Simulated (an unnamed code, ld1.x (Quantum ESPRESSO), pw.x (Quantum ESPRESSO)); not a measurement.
# What a changed setting does to a pw.x run (bcc K)

Potential: ultrasoft, ld1.x (Quantum ESPRESSO) 7.5, PBE; core [Ne], reference 3s2 3p6 4s1 4p0; waves: 3s (bound): rcut 2.40, rcutus 2.60 bohr; 4s (bound): rcut 2.40, rcutus 2.60 bohr; 3p (bound): rcut 2.00, rcutus 2.40 bohr; 4p (bound, empty): rcut 2.00, rcutus 2.40 bohr; 3d channel at 0.78 Ry: rcut 2.50, rcutus 2.80 bohr; 3d channel at 0.95 Ry: rcut 2.50, rcutus 2.80 bohr; local part: all-electron potential smoothed inside 2.00 bohr (lloc = -2); core correction: none; augmentation: PSQ, radius 1.85 bohr.

The reference run (k-mesh 9³, cutoffs 40/320 Ry, Fermi–Dirac 0.01 Ry, mixing_beta 0.4, conv_thr 1e-9, no spin) gives 0.02 GPa at 74.315 Å³/atom, where all-electron LAPW gives -0.01 GPa. This run, with its own iteration cap, changes input_dft to pbee, a wrong or extreme entry chosen on purpose.

```
&control
  calculation='scf', prefix='x', pseudo_dir='./', outdir='./tmp', tstress=.true., disk_io='none'
/
&system
  ibrav=0, nat=1, ntyp=1, ecutwfc=40, ecutrho=320, nbnd=12,
  occupations='smearing', smearing='fd', degauss=0.01, input_dft='pbee'
/
&electrons
  conv_thr=1e-09, mixing_beta=0.4, electron_maxstep=70
/
ATOMIC_SPECIES
K 1.0 K.UPF
CELL_PARAMETERS angstrom
  -2.64853366 2.64853366 2.64853366
  2.64853366 -2.64853366 2.64853366
  2.64853366 2.64853366 -2.64853366
ATOMIC_POSITIONS crystal
K 0.0000 0.0000 0.0000
K_POINTS automatic
9 9 9 0 0 0
```

```bash
pw.x < K.scf.in > K.scf.out
```

Q: How does the run end?

A: It does not reach self-consistency within its iteration cap.

```
Exchange-correlation= PBEE
     Message from routine setup:
     using ibrav=0 with symmetry is DISCOURAGED, use correct ibrav instead
     lattice parameter (alat)  =       8.6689  a.u.
     unit-cell volume          =     501.5025 (a.u.)^3
     number of electrons       =         9.00
     number of Kohn-Sham states=           12
     kinetic-energy cutoff     =      40.0000  Ry
     charge density cutoff     =     320.0000  Ry
     scf convergence threshold =      1.0E-09
     Exchange-correlation= PBEE
     number of k points=    35  Fermi-Dirac smearing, width (Ry)=  0.0100
     iteration #  1     ecut=    40.00 Ry     beta= 0.40
     negative rho (up, down):  1.114E+02 0.000E+00
     total energy              =   47965.38886977 Ry
     estimated scf accuracy    <   75114.63890058 Ry
     iteration #  2     ecut=    40.00 Ry     beta= 0.40
     c_bands:  2 eigenvalues not converged
     c_bands:  1 eigenvalues not converged
     c_bands:  1 eigenvalues not converged
     c_bands:  2 eigenvalues not converged
     c_bands:  2 eigenvalues not converged
     c_bands:  3 eigenvalues not converged
     [... 13 repeated lines left out ...]
     negative rho (up, down):  7.434E+01 0.000E+00
     total energy              =   -8759.03900293 Ry
     estimated scf accuracy    <   17571.39444106 Ry
     iteration #  3     ecut=    40.00 Ry     beta= 0.40
     negative rho (up, down):  1.634E+01 0.000E+00
     total energy              =     574.18671064 Ry
     estimated scf accuracy    <    9369.05553952 Ry
     iteration #  4     ecut=    40.00 Ry     beta= 0.40
     [... 10 repeated lines left out ...]
     negative rho (up, down):  1.675E+01 0.000E+00
     total energy              =  -12623.68773609 Ry
     estimated scf accuracy    <  110562.66809612 Ry
     iteration #  5     ecut=    40.00 Ry     beta= 0.40
     negative rho (up, down):  1.866E+01 0.000E+00
     total energy              =  -13792.65470311 Ry
     estimated scf accuracy    <  110375.51517129 Ry
     iteration #  6     ecut=    40.00 Ry     beta= 0.40
     negative rho (up, down):  1.263E+02 0.000E+00
     total energy              =   62152.71018687 Ry
     estimated scf accuracy    <  111548.71429227 Ry
     [... 58 iterations left out ...]
     iteration # 65     ecut=    40.00 Ry     beta= 0.40
     negative rho (up, down):  1.839E+01 0.000E+00
     total energy              =   -1208.39185669 Ry
     estimated scf accuracy    <    1626.09237727 Ry
     iteration # 66     ecut=    40.00 Ry     beta= 0.40
     negative rho (up, down):  1.874E+01 0.000E+00
     total energy              =   -1233.66033631 Ry
     estimated scf accuracy    <    1786.95354155 Ry
     iteration # 67     ecut=    40.00 Ry     beta= 0.40
     negative rho (up, down):  1.831E+01 0.000E+00
     total energy              =   -1197.05407434 Ry
     estimated scf accuracy    <    1812.40893821 Ry
     iteration # 68     ecut=    40.00 Ry     beta= 0.40
     negative rho (up, down):  1.790E+01 0.000E+00
     total energy              =   -1160.40291702 Ry
     estimated scf accuracy    <    1775.55676694 Ry
     iteration # 69     ecut=    40.00 Ry     beta= 0.40
     negative rho (up, down):  4.285E+00 0.000E+00
     total energy              =    -157.69847344 Ry
     estimated scf accuracy    <    1738.71286265 Ry
     iteration # 70     ecut=    40.00 Ry     beta= 0.40
     negative rho (up, down):  1.956E+01 0.000E+00
     total energy              =     482.96740003 Ry
     estimated scf accuracy    <     652.31157047 Ry
     convergence NOT achieved after  70 iterations: stopping
     Message from routine punch:
     Nothing written, as per user request (disk_io='none')
```

The run took about 2.4 min on one core of a shared host (Neoverse-V2, 32 threads, 247 GiB, load 22).
